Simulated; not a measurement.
All numbers below come from DFT PBE, scalar-relativistic, plane waves, PAW. Settings: cutoff 420 eV, Γ-centred meshes spaced at most about 0.3 Å⁻¹, and about 0.25 Å⁻¹ or finer for metals (2π included), Gaussian smearing. No spin polarisation in the final relaxations.

Temperature and zero-point effects are left out.

Compare these two cells of In2Bi, each relaxed at this level.

A.

```
In Bi
1.0
     2.42778    1.40168    5.02210
    -2.42778    1.40168    5.02210
     0.00000   -2.80336    5.02210
In Bi
2 1
Direct
  0.22866 0.22866 0.22866
  0.77134 0.77134 0.77134
  0.00000 0.00000 0.00000
```

B.

```
In Bi
1.0
     0.00000    3.76909    3.76909
     3.76909    0.00000    3.76909
     3.76909    3.76909    0.00000
In Bi
2 1
Direct
  0.25000 0.25000 0.25000
  0.75000 0.75000 0.75000
  0.00000 0.00000 0.00000
```

**Question.** Which would you expect to be lower, and how large is the difference?

**Answer.** A is lower, by 24 meV/atom. A has space group R-3m (No. 166), 34.2 Å³/atom and no gap on its mesh; B has the fluorite type, space group Fm-3m (No. 225), 35.7 Å³/atom and no gap. Counting all near atoms (those within 1.25 times the shortest distance at each site; a plus sign parts nearer from farther groups), A has In 7, Bi 8 and B has In 4+6, Bi 8. The denser one is the lower, and pressure would at first widen the difference. Even the lower one lies +0.05 eV/atom against the reference forms of the elements (uncorrected), so neither is stable at this level. In A, around In lie 3 Bi at 3.22 Å, 3 In at 3.37 Å and 1 Bi at 3.45 Å; around Bi lie 6 In at 3.22 Å and 2 In at 3.45 Å. In B, In has 4 Bi at 3.26 Å and 6 In at 3.77 Å; Bi is surrounded by 8 In at 3.26 Å. Both come from invented guesses. The part of the Crystallography Open Database at hand lists In2Bi in space group No. 194, which no cell shown has.

These runs have no spin–orbit coupling, which can matter for Bi. Cells relaxed within their symmetry can be saddle points. The R-3m cell of In2Bi came from shaking the Fm-3m one.

Of two of the runs behind this (PBE cell relaxation; inputs of 3 atoms), the shorter needed 6.7 s of wall time and the longer 45 s, on one thread of AMD EPYC 9R45 (Zen 5). Launch command: `dft run input.yaml --threads 1 --pin off --max-ram 3072MiB --backend cpu --events-out ev --progress --plain --runs-dir out`. The hosts were shared with other jobs. The program was a development build.
